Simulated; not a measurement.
# Rb₂O (antifluorite): G0W0 against its settings

Antifluorite Rb₂O, relaxed with r2SCAN; one-shot G0W0 without spin-orbit coupling. Calculated for a static, non-magnetic cell.

```xyz
3
Lattice="0.0000 3.3747 3.3747 3.3747 0.0000 3.3747 3.3747 3.3747 0.0000" Properties=species:S:1:pos:R:3 pbc="T T T"
O     0.0000    0.0000    0.0000
Rb    1.6873    1.6873    1.6873
Rb    5.0620    5.0620    5.0620
```

Gaps are read over the mesh points alone. G0W0 here is at a finite number of bands, screening cutoff and k mesh, not at the basis limit.

| start | potentials | frequency model | mesh | empty bands | screening cutoff (eV) | Kohn-Sham gap (eV) | G0W0 gap (eV) | rough cost |
| --- | --- | --- | --- | --- | --- | --- | --- | --- |
| PBE | PAW | contour deformation | 4×4×4 | 124 | 80 | 1.49 | 2.30 | 8 core-seconds |
| PBE | PAW | contour deformation | 4×4×4 | 289 | 140 | 1.49 | 2.46 | 40 core-seconds |
| PBE | PAW | contour deformation | 4×4×4 | 531 | 210 | 1.49 | 2.56 | 2.5 core-minutes |
| HSE06 | PAW | contour deformation | 4×4×4 | 289 | 140 | 2.68 | 3.18 | 100 core-seconds |
| LDA | PAW | contour deformation | 4×4×4 | 289 | 140 | 1.28 | 2.54 | 40 core-seconds |
| r2SCAN | PAW | contour deformation | 4×4×4 | 289 | 140 | 1.82 | 2.59 | 40 core-seconds |
| PBE | PAW | Godby-Needs pole | 4×4×4 | 289 | 140 | 1.49 | 2.42 | 60 core-seconds |
| PBE | PAW | contour deformation | 6×6×6 | 124 | 80 | 1.49 | 2.29 | 50 core-seconds |
| PBE | norm-conserving | contour deformation | 4×4×4 | 289 | 140 | 1.49 | 2.47 | 90 core-seconds |

The quasiparticle gap on this mesh is 2.56 eV (X to Γ), against 1.49 eV from PBE: +1.07 eV. Renormalisation factors Z lie between 0.67 and 0.82.

Raising bands and cutoff together moves the gap by +0.16 eV (80 to 140 eV), then +0.10 eV (140 to 210 eV); the last step is still large, so the basis limit isn't reached. Starting from HSE06 (2.68 eV against PBE's 1.49 eV) gives 3.18 eV, +0.72 eV from G0W0@PBE at the same screening cutoff. Starting from LDA (1.28 eV against PBE's 1.49 eV) gives 2.54 eV, +0.08 eV from G0W0@PBE at the same screening cutoff. Starting from r2SCAN (1.82 eV against PBE's 1.49 eV) gives 2.59 eV, +0.13 eV from G0W0@PBE at the same screening cutoff. The Godby-Needs plasmon pole differs from contour deformation by -0.04 eV. A 6×6×6 mesh in place of 4×4×4 changes the opening over PBE by 0.00 eV (the gap on the mesh by -0.01 eV). Norm-conserving potentials (wave cutoff 1240 eV against 420 eV) shift the quasiparticle gap by +0.01 eV and the PBE gap by 0.00 eV. r2SCAN runs take a wave cutoff of 500 eV.

Hardware for the timed runs behind this: 2 threads of AMD EPYC 9R45 (Zen 5). The hosts were shared with other jobs. The program was a development build.
